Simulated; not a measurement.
# InGa3P4 (quasi-random alloy, started on the GaP lattice) (P1): band gap by G0W0 on LDA

Wanted: the gap of InGa3P4 (quasi-random alloy, started on the GaP lattice) (P1) with a many-body correction, and the time that it takes.

Main program and level: unnamed code; LDA, then G0W0 on it, plane waves, PAW.

## 1. Set-up

The cell holds 32 atoms: 4 In, 12 Ga and 16 P. Cell: a = 9.523 Å, b = 9.517 Å, c = 9.526 Å, α = 109.5°, β = 109.5°, γ = 109.5°. It derives from GaP.

The structure was relaxed with LDA. The runs that relaxed it are not among those shown. The default PAW set here is soft_2. Its files were made with PBE.

## 2. Bands along the symmetry lines

Levels along a band path and on the mesh show where this functional puts the band edges.

This step: DFT, LDA, plane waves, PAW.

Contents of input.yaml:

```yaml
crystal:
  lattice:
    - [-5.4989512258, 5.4978496501, -5.497210026]
    - [5.4935713785, 5.4927031726, 5.4974433958]
    - [5.501156881, -5.4980830199, -5.499649051]
  atoms:
    - { symbol: In, position: [0.0019455471, 0.0010466254, 0.003578631] }
    - { symbol: Ga, position: [0.2507487198, 0.5020930122, 0.2534092236] }
    - { symbol: In, position: [0.493890456, -0.0056853245, 0.4965840549] }
    - { symbol: In, position: [0.7480790816, 0.502157747, 0.7507311251] }
    - { symbol: Ga, position: [0.7481986708, 0.2526738037, 0.0104105937] }
    - { symbol: Ga, position: [-0.0016963278, 0.7480770981, 0.254647812] }
    - { symbol: Ga, position: [0.2479029264, 0.2519149273, 0.4996794271] }
    - { symbol: Ga, position: [0.4941550815, 0.7480833008, 0.7496998741] }
    - { symbol: Ga, position: [0.5018644653, 0.5015072646, 0.0037858935] }
    - { symbol: Ga, position: [0.7483314267, -0.0025978678, 0.2462038801] }
    - { symbol: Ga, position: [0.0025758299, 0.5025341734, 0.4967718416] }
    - { symbol: Ga, position: [0.2532098929, -0.0016672968, 0.7504801692] }
    - { symbol: Ga, position: [0.2568668173, 0.7521933992, -0.0003430221] }
    - { symbol: Ga, position: [0.5016312182, 0.2519442223, 0.2456487366] }
    - { symbol: Ga, position: [0.7470586592, 0.7431295403, 0.4904895599] }
    - { symbol: In, position: [0.0062893271, 0.251644091, 0.7503202556] }
    - { symbol: P, position: [-0.0017308374, 0.2635339621, 0.0134278282] }
    - { symbol: P, position: [0.2333612526, 0.7351288435, 0.2334431759] }
    - { symbol: P, position: [0.4853294545, 0.2482120447, 0.4831380856] }
    - { symbol: P, position: [0.7353823231, 0.7533435924, 0.7350975434] }
    - { symbol: P, position: [0.7493606912, 0.5010237188, 0.0144394876] }
    - { symbol: P, position: [-0.000700144, -0.0019965854, 0.2632392118] }
    - { symbol: P, position: [0.249056584, 0.5010983673, 0.499814175] }
    - { symbol: P, position: [0.5027572883, 0.001120332, 0.7641606692] }
    - { symbol: P, position: [0.502576609, 0.7477600312, -0.0004413212] }
    - { symbol: P, position: [0.7521680945, 0.2509477108, 0.256843695] }
    - { symbol: P, position: [0.0022521813, 0.7505775797, 0.5027373685] }
    - { symbol: P, position: [0.2685054201, 0.2506350759, 0.7521252473] }
    - { symbol: P, position: [0.2630613036, 0.0008523555, -0.0001740502] }
    - { symbol: P, position: [0.4954435286, 0.4973499763, 0.2461316096] }
    - { symbol: P, position: [0.7488661191, -0.0132329678, 0.4860968863] }
    - { symbol: P, position: [0.0132583397, 0.5145972471, 0.7478223322] }
kpoints:
  mp_grid: { grid: [4, 4, 4] }
  band_path:
    path:
      - [[0.0, 0.0, 0.0], [0.5, 0.0, 0.0]]
      - [[0.0, 0.5, 0.0], [0.0, 0.0, 0.0], [0.0, 0.0, 0.5]]
      - [[0.5, 0.5, 0.5], [0.0, 0.0, 0.0]]
    npoints: 10
hamiltonian:
  xc: lda
scf:
  occupations: { method: fermi_dirac, width: 0.02 }
  n_extra_bands: 14
output:
  eigenvalues: true
  write_density: true
  write_potential: true
  elf: true
  volumetric_format: npy
```

The run is started by

```bash
$ dft run input.yaml --threads 2 --pin off --max-ram 92160MiB --backend cuda --events-out ev --progress --plain --runs-dir out --devices 1 --max-vram 13GiB  # rebuilt from the run's record
```

Numbers of over 12 decimals in the logs are rounded to 6 here.

What it wrote:

```text
scf.n_extra_bands = 14 over 144 filled bands (N_el = 288.0): the run solves 158 bands
GPUs: using 1 of 1 available (devices: 1).
Engine: dft, x86_64-unknown-linux-gnu
Pseudopotentials: kind: paw
Pseudopotential: In, paw, valence charge 13, recommended cutoff 420 eV (normal), In.paw
Pseudopotential: Ga, paw, valence charge 13, recommended cutoff 420 eV (normal), Ga.paw
Pseudopotential: P, paw, valence charge 5, recommended cutoff 420 eV (normal), P.paw
Functional definition: SPW92
  exchange = slater_x
  correlation = pw_c
device memory: the entry about to start is reckoned to put 7.8 GiB on a device that reports 64.3 GiB free (of which the cap on the GPU budget leaves the run 13.0 GiB)
GPU FFT provider: cuFFT
GPU libraries: cuBLAS 13.8.2, cuFFT 12.4.0, cuSOLVER 12.3.4
Crystal: 32 atoms, lattice volume = 664.420 Å³
Basis set: ecut = 420 eV, 12887 PW (Γ)
Bands: 158, of which v1, the nominal top of the filled ones, is band 144 counted from 1 (143 counted from 0)
Symmetry: 1 space group operations
Space group: P1 (ITA 1), of the structure as read, at distance tolerance 8.7e-5 Å
k-points: 36 of 64 (time reversal used)
Non-local potential: In, projectors of the file, l = 0: 2, l = 1: 2, l = 2: 2, l = 3: 2
Non-local potential: Ga, projectors of the file, l = 0: 2, l = 1: 2, l = 2: 3, l = 3: 1
Non-local potential: P, projectors of the file, l = 0: 2, l = 1: 2, l = 2: 2
PAW form: soft (Blöchl's): semilocal exchange-correlation on the pseudo side does not see the compensation charge
PAW frozen core: In, regenerated for the run's functional, and the local potential with it (the file was generated under x = pbe(κ = 0.804, μ = 0.219515), c = pbe(β = 0.066725))
PAW frozen core: Ga, regenerated for the run's functional, and the local potential with it (the file was generated under x = pbe(κ = 0.804, μ = 0.219515), c = pbe(β = 0.066725))
PAW frozen core: P, regenerated for the run's functional, and the local potential with it (the file was generated under x = pbe(κ = 0.804, μ = 0.219515), c = pbe(β = 0.066725))
PAW one-centre angular grid: In, 590 points (default); XC on 64 Gauss nodes
PAW one-centre angular grid: Ga, 590 points (default); XC on 64 Gauss nodes
PAW one-centre angular grid: P, 110 points (default); XC on 64 Gauss nodes
Initial density: superposition of atomic densities (neutral atoms: chi_scale 0, normalization atom), corrected by the library's trained network
Initial wavefunctions: pseudopotential atomic-orbital guess
GPU buffer pool allocated for 262144 grid points (all kernels)
GPU transforms: local potential and band sums: pruned to the plane-wave sphere, on 64×64×64
Functional: x = slater, c = lda
SCF iter   1: F=—  HF=-77939.066021 eV  |F-HF|=—  |Δ(HF+E_count)|=         —  Δρ=7.22e-3  dr2=3.09e-1  ethr=1.77e-3  ⟨swp⟩=8.5  Hψ=24400  notcnv=0
preconditioner: auto → Resta (q_TF=auto, 2.373 Å⁻¹)  ε∞=4.6  [insulator: Δε(μ)=1.254 eV  Ē_g=12.885 eV  σ=0.020 eV  W_gap=1.00  n_scr=140 (ndim 8)  ℏωp=24.4 eV  f_vac=0.009  D(μ)=0.00/eV (n_scr^D=0)  ε∞_Penn≈4.6]
SCF iter   2: F=—  HF=-77938.983160 eV  |F-HF|=—  |Δ(HF+E_count)|=   8.29e-2  Δρ=3.44e-3  dr2=7.24e-2  ethr=1.07e-4  ⟨swp⟩=2.1  Hψ=8378  notcnv=0  defer=311
SCF iter   3: F=—  HF=-77938.964509 eV  |F-HF|=—  |Δ(HF+E_count)|=   1.87e-2  Δρ=5.91e-4  dr2=1.98e-3  ethr=2.51e-5  ⟨swp⟩=2.4  Hψ=7910  notcnv=0  defer=311
SCF iter   4: F=—  HF=-77938.965084 eV  |F-HF|=—  |Δ(HF+E_count)|=   5.75e-4  Δρ=3.09e-4  dr2=6.30e-4  ethr=6.88e-7  ⟨swp⟩=3.0  Hψ=11429  notcnv=0  defer=311
SCF iter   5: F=—  HF=-77938.963293 eV  |F-HF|=—  |Δ(HF+E_count)|=   1.79e-3  Δρ=7.37e-5  dr2=5.56e-5  ethr=2.19e-7  ⟨swp⟩=2.0  Hψ=10559  notcnv=0  defer=311
SCF iter   6: F=—  HF=-77938.964097 eV  |F-HF|=—  |Δ(HF+E_count)|=   8.04e-4  Δρ=3.06e-5  dr2=5.95e-6  ethr=1.93e-8  ⟨swp⟩=3.0  Hψ=12723  notcnv=0  defer=311
SCF iter   7: F=—  HF=-77938.964096 eV  |F-HF|=—  |Δ(HF+E_count)|=   8.55e-7  Δρ=5.49e-6  dr2=2.07e-7  ethr=2.07e-9  ⟨swp⟩=3.1  Hψ=11086  notcnv=0  defer=311
SCF iter   8: F=-77938.964096 eV  HF=-77938.964096 eV  |F-HF|=1.20e-8  |Δ(HF+E_count)|=   5.30e-8  Δρ=1.71e-6  dr2=2.48e-8  ethr=3.47e-11  ⟨swp⟩=10.5  Hψ=18365  notcnv=0
SCF 1 converged in 8 iterations: F = -77938.964096 eV  dr2 = 2.48e-8
  greatest PAW one-centre occupation: 0.994 electrons in one spin orbital (limit 2), on the Ga atom at site 1 (counted from 0), in its partial waves of l = 2
device memory: the entry about to start is reckoned to put 5.4 GiB on a device that reports 68.9 GiB free (of which the cap on the GPU budget leaves the run 13.0 GiB)
NSCF: frozen V_eff on 43 k-points
SCF converged after 8 iterations
Free energy (F): -77938.964096 eV
Harris-Foulkes:  -77938.964096 eV  (|F-HF|=1.20e-8)
Internal energy: -77938.964096 eV  (E = F + TS)
E sigma→0 (E₀):  -77938.964096 eV
Fermi energy:    7.936629 eV
--- Per-component energies (eV) ---
  E_band       = -900.809323
  E_kinetic    = 3512.126072
  E_local      = -31881.186926  (includes V_loc(G=0)·N_el)
  E_nonlocal   = 7168.416527
  E_hartree    = 14354.682247
  E_xc         = -2666.028712
  E_vxc        = -2091.308844  (∫ρ·V_xc dr)
  E_paw        = -47660.330926  (= ΣΔE_a)
  E_vpaw       = -6318.216447  (= ΣTr[D̂ρ^β])
  E_aug_tail   = -0.001297  (compensation charges beyond the density's cutoff)
  E_ewald      = -20790.398609
  E_core_change = 23.757528  (= ΣΔE_core)
  E_smearing   = -0.000000  (= −TS)
  E_closure    = -0.000000  (closes the sum)
  Σ components = -77938.964096   (vs F -77938.964096, Δ=0.00e0)
--- Band table (eV; the first three rows and the last of 36) ---
  k-point 0: bands = [... 140 lower, 6.2507, 7.2292, 7.2451, 7.2771, 8.6405, 8.6647, 8.6835, 8.7027, ... 10 higher]
  k-point 1: bands = [... 140 lower, 6.2277, 6.5766, 6.8886, 7.1906, 8.9075, 8.9612, 8.9991, 9.3262, ... 10 higher]
  k-point 2: bands = [... 140 lower, 5.9786, 6.1025, 6.8875, 7.0474, 9.1203, 9.4210, 9.6844, 9.7495, ... 10 higher]
  k-point 35: bands = [... 140 lower, 6.2159, 6.2251, 6.2723, 6.3858, 8.5910, 8.6460, 8.7414, 8.8431, ... 10 higher]
```

It took 16 s on 1 × NVIDIA H100 80GB HBM3 (shared by 6 runs) with 2 threads of AMD EPYC 7R13 (Zen 3), shared host; peak memory 2.2 GiB.

Numbers from this step:

| Quantity | Value |
| --- | --- |
| filled bands | 144 |
| gap | 1.314 eV |
| valence top at | Γ |
| conduction bottom at | R |
| least direct gap | 1.363 eV |

Over mesh and path the gap is 1.314 eV, in a supercell, where edges may be folded.

Electronic bands along the path, in eV, zero at the top of the highest nominally filled band:

```tsv
point	band 141	band 142	band 143	band 144	band 145	band 146	band 147	band 148
Γ	-1.03	-0.05	-0.03	0.00	1.36	1.39	1.41	1.43
halfway	-1.03	-0.70	-0.40	-0.09	1.63	1.68	1.73	2.06
X	-1.28	-1.13	-0.37	-0.25	1.87	2.09	2.31	2.46
jump to Y	-1.29	-1.02	-0.37	-0.25	1.86	2.07	2.33	2.38
halfway	-0.96	-0.70	-0.42	-0.09	1.61	1.71	1.74	2.05
Γ	-1.03	-0.05	-0.03	0.00	1.36	1.39	1.41	1.43
halfway	-1.05	-0.70	-0.39	-0.09	1.63	1.68	1.72	2.05
Z	-1.30	-1.17	-0.39	-0.23	1.84	2.14	2.41	2.47
jump to R	-1.06	-1.05	-1.00	-0.89	1.31	1.37	1.46	1.57
halfway	-0.69	-0.63	-0.57	-0.48	1.75	1.81	1.88	1.97
Γ	-1.03	-0.05	-0.03	0.00	1.36	1.39	1.41	1.43
```

Valence density in the ac plane at fractional y = 0.001, with atoms of In and Ga and P within 0.2 Å of it. It is the smooth field of the valence electrons, not physical close to the nuclei.

Ten steps, logarithmic in the rise over the least value, from '_' (0 e/Å³) to '@' (35 e/Å³), each cell a mean:
```
**++::..::::....::..____________________________::==**
--::......::::::::..____________________________..--==
..______....::::....________......______________......
__________..::::::..........::::..____________________
__________::==**++::..::::....::....__________________
________..==@@@@**::::::::____::..____________________
________..++%%##==....::::..::::..____________________
________..::--::........::::::..______________________
__________....________..........______________________
______________________....::--::..____..........______
______________________..--++++==::....::::::::..______
____________________..--**####++::..::::__..::..______
____________________..==**##**--....::......::..______
____________________..::====--......::::::::..________
......________________........____....::::....________
::::....____________________________....::::..........
....::..____________________________..--++++--....::::
__......____________________________::##@@%%--::::::..
::::..____________________________..--##%%**::..::::..
::....____________________________..::----::......::::
......______________________________......______......
----::..__............____________________________..::
**++--......::..::::..__________________________..::==
##**==::::::..__..::..__________________________..==**
```
Columns run along a (9.5 Å), rows up along c (9.5 Å). Atoms in or near the plane, at fractional coordinates: In at (0.00, 0.00), In at (0.49, 0.50), Ga at (0.75, 0.25), Ga at (0.25, 0.75), P at (0.00, 0.26), P at (0.50, 0.76), P at (0.26, 0.00), P at (0.75, 0.49).

ELF in the ac plane at fractional y = 0.001, with atoms of In and Ga and P within 0.2 Å of it. It is the smooth field of the valence electrons, not physical close to the nuclei.

Ten even steps from '_' (0.00) to '@' (0.89), each cell a mean:
```
__..::++@@##....++%%**::____________________..::::..__
::::--**%%%%%%@@@@##==....::------::..______..::::::::
::::--++##@@@@%%##==::::==**######++::______..::::::::
......--++++==------==**%%####%%%%**::______....::::::
______::--::..__..--**@@%%::..++%%**::________________
______::::......__--%%@@++____++##++..________________
____..::::..____::==%%@@++::**%%##==__________________
____..::::::::::--++%%%%@@@@@@%%++::____....::::..____
____..::::::::::::--++##%%##++--::::::--==++**++==..__
______..::::........--==--::::::::--++####%%%%%%**::__
__________________..::::::..__..::==%%%%++++%%%%**::__
__________________..::::______..::**@@++____**##++::__
__________________::::::______::--%%@@::__::####--____
----==--..______..::::::::::::::++%%%%##%%@@%%++::__..
######**--..____..::::::::::::::==##%%@@@@%%**--::--++
##%%%%##==..______..::::::::....::++**++==------++%%%%
__--####==..__________..________..----::....::==%%@@==
__::##**--______________________..::::__..__::++@@%%..
==%%%%++::______________________::::::____..--##@@##--
@@@@##--..____..::::::..______..::::::::::::==##%%%%@@
++==--::::--==++****++--..____..::::::::::::--++**%%##
::::::::==######%%%%##==..______..::::::......::----::
____::::**@@##--==%%##++..____________________..::::..
____::--@@@@::__..####==..__________________..::::::__
```
Columns run along a (9.5 Å), rows up along c (9.5 Å). Atoms in or near the plane, at fractional coordinates: In at (0.00, 0.00), In at (0.49, 0.50), Ga at (0.75, 0.25), Ga at (0.25, 0.75), P at (0.00, 0.26), P at (0.50, 0.76), P at (0.26, 0.00), P at (0.75, 0.49).

[end of part 1 of 2]

[Paths, hosts, dates, memory and timing lines, banners, echoed tables and standing remarks are left out of the program output.]

[Logs are printed without paths, hosts, clocks, repeated set-up lines and the standing remarks that a program may print on its own settings, such as how far it seeks lower states.]

[Runs of the session that timed out or met a known fault of the program may be left out.]

[Cells called generated may have been cut or substituted from an entry of the Crystallography Open Database or the Materials Project.]

[Hosts, paths, dates, database ids (printed as entryN), source tags and the programs' standing remarks are cut or masked in the printed files.]

[Where an RPA ε∞ is given, it is that of the G0W0 mesh and is not shown converged in it. Names of k-points follow the symmetry that the program found, which can be lower than the space group named. Band edges on a path are those of the sampled points; other points can move an edge, and change direct to indirect where valleys lie close.]

[Hybrid gaps are those of their k-mesh and are not shown converged in it.]
